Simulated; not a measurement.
What a trial cell of Li2C relaxes into

Method: DFT PBE, scalar-relativistic, plane waves, PAW. Cutoff 420 eV, Γ-centred k mesh, Gaussian smearing, no spin polarisation in the final step.

The start puts Li2C on the AlB2 structure type (P6/mmm, No. 191), with C in place of Al, Li in place of B, at a guessed volume.

```
CELL_PARAMETERS angstrom
3.17129 0.00000 0.00000
-1.58565 2.74642 0.00000
0.00000 0.00000 3.42415
ATOMIC_POSITIONS crystal
Li 0.33333 0.66667 0.50000
Li 0.66667 0.33333 0.50000
C 0.00000 0.00000 0.00000
```

Cell and atoms relax at zero pressure; the relaxation can't lower the symmetry of the start.

Formation energies are uncorrected and refer to the elements' standard structures at the same level.

(1) What does it relax into?

(2) What are its volume, energy, density and gap?

## Answers

(1) It keeps P6/mmm (No. 191), but not the shape of the type it started on. Conventional cell: a = 3.582 Å, c = 2.139 Å. Around Li lie 5 Li at 2.07–2.14 Å and 6 C at 2.33 Å; C has 2 C at 2.14 Å and 12 Li at 2.33 Å.

```
Li C
1.0
     3.58226    0.00000    0.00000
    -1.79113    3.10233    0.00000
     0.00000    0.00000    2.13897
Li C
2 1
Direct
  0.33333 0.66667 0.50000
  0.66667 0.33333 0.50000
  0.00000 0.00000 0.00000
```

(2) The volume per atom is 7.92 Å³ and the density is 1.81 g/cm³. The energy over the elements is 0.73 eV/atom and the gap on the 12×12×22 mesh is 0 eV (a metal).

The final run used a 12×12×22 mesh on its 3-atom cell and 0.10 eV smearing. The k mesh leaves about 4 meV/atom of noise in metals. A later test with randomly moved atoms lowered the energy by 655 meV/atom on a coarse mesh, so it isn't stable against such moves and is likely a saddle point held by symmetry. The steps took about 90 core-seconds in all.

Cost: 6 runs of about 8 core-minutes in all, on Arm Neoverse V1 (shared hosts).